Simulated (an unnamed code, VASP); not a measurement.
## One calculation of InP, two programs

```
CELL_PARAMETERS angstrom
4.20248 0.00000 0.00000
-2.10124 3.63946 0.00000
0.00000 0.00000 18.50805
ATOMIC_POSITIONS crystal
In 0.33333 0.66667 0.27037
In 0.33333 0.66667 0.51264
P 0.66667 0.33333 0.24314
P 0.66667 0.33333 0.48541
```

Alike in both runs: task single point; functional PBE; dispersion D3(BJ); k mesh 9 × 9 × 1; occupations gaussian, width 0.05 eV; no spin polarisation.

|  | VASP | unnamed code |
| --- | --- | --- |
| version | VASP 6.6.1 | unnamed code |
| potentials or method | VASP PAW PBE potentials, release 64 (In_d, P) | scalar-relativistic, plane waves, PAW |
| plane-wave cutoff (eV) | 520 | 420 |
| valence electrons in the cell | 36 | 36 |

The unnamed code gave:

| Property | Result |
| --- | --- |
| gap on the k mesh at the Fermi level (eV) | 0.15 |
| least direct gap on the mesh (eV) | 0.40 |
| rms of the force components (eV/Å) | 0.020 |

Task: Estimate VASP's values.

Result: gap on the k mesh at the Fermi level (eV): 0.16; least direct gap on the mesh (eV): 0.40; rms of the force components (eV/Å): 0.019.

Caveats: spin-orbit coupling is left out, which moves the levels of the heavy elements.

Time and hardware:

|  | VASP | unnamed code |
| --- | --- | --- |
| wall time | not given | 1.9 s |
| run on | 1 core | 4 threads |
| processor | Intel Xeon Platinum 8488C (Sapphire Rapids) | Arm Neoverse V2 |
| launch command | `mpirun -np 1 vasp_std > vasp.out` | `dft run input.yaml --threads 4 --pin off --max-ram 12288MiB --backend cpu --events-out ev --progress --plain --runs-dir out` |

Each run was timed once on a host shared with other jobs, which can slow it. A time includes anything else that the run computed. The unnamed code was a development build.
